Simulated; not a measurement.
## Sc started on a Sr site and Sc started on a Sr site, 7.11 Å apart on the ideal sites in cubic perovskite SrHfO3, 40 atoms, charge 0

All numbers come from an electronic-structure code (PAW, plane waves, no spin–orbit coupling) at the single k point (¼, ¼, ¼) without its symmetry partners. The atoms were relaxed with PBEsol in a fixed cell; other functionals are single points on those atoms unless said otherwise. The valence top and gap of the host come from its small cell on a dense mesh, with the band extrema sought between the mesh points, lined up by the mean potential, PBEsol gap 3.72 eV, r²SCAN gap 4.39 eV.

Cell: a = 8.211 Å, b = 8.211 Å, c = 8.211 Å, α = 90.00°, β = 90.00°, γ = 90.00°.

Nearest atoms after relaxation, from the placed atom (for vacancies from the middle of the vacant sites): O at 2.05 Å, O at 2.17 Å, O at 2.21 Å, O at 2.23 Å, O at 2.34 Å, Hf at 2.85 Å, Hf at 3.16 Å, O at 3.24 Å.

Chemical potentials μ are those of reference phases of the elements at zero temperature by the same functional (the usual solids, diamond for C, grey Sn, and the molecules H2, N2, O2, F2, Cl2, Br2 and S8).

| functional | E(defect) − E(host) − Σ nμ + q·E_VBM (eV) | monopole (eV) | alignment (eV) | formation energy at E_F = VBM (eV) | moment (μB) | wall time, shared host |
| --- | --- | --- | --- | --- | --- | --- |
| PBEsol | 2.40 | 0.00 | 0.00 | 2.40 | 0 (no spin) | 4.2 min on 7 threads of Neoverse-V2 (relaxation) |

**Question.** Estimate the formation energy and moment that r²SCAN gives on these atoms.

**Answer.** 3.05 eV at E_F = VBM, moment 0 (no spin).

r²SCAN one-electron levels near the gap (the ten most localised at most), from the host's valence top:

| level (eV) | spin | filling | atoms sharing it | element of the atom with most weight |
| --- | --- | --- | --- | --- |
| 3.41 | both | 2.00 | 8.4 | Sc |
| 3.99 | both | 0.00 | 7.7 | Sc |
| 4.20 | both | 0.00 | 11.3 | Sc |
| 4.31 | both | 0.00 | 10.5 | Sc |
| 4.41 | both | 0.00 | 11.1 | Sc |
| 4.48 | both | 0.00 | 9.3 | Sc |
| 4.56 | both | 0.00 | 14.3 | spread |
| 4.60 | both | 0.00 | 14.1 | spread |

All elements are taken at their own reference at once; growth conditions shift these energies, within the limits that competing phases set.

The ideal cubic host may itself distort, and that gain is in these energies.

One k point and a cell of this size can leave errors of several tenths of an eV in such numbers.
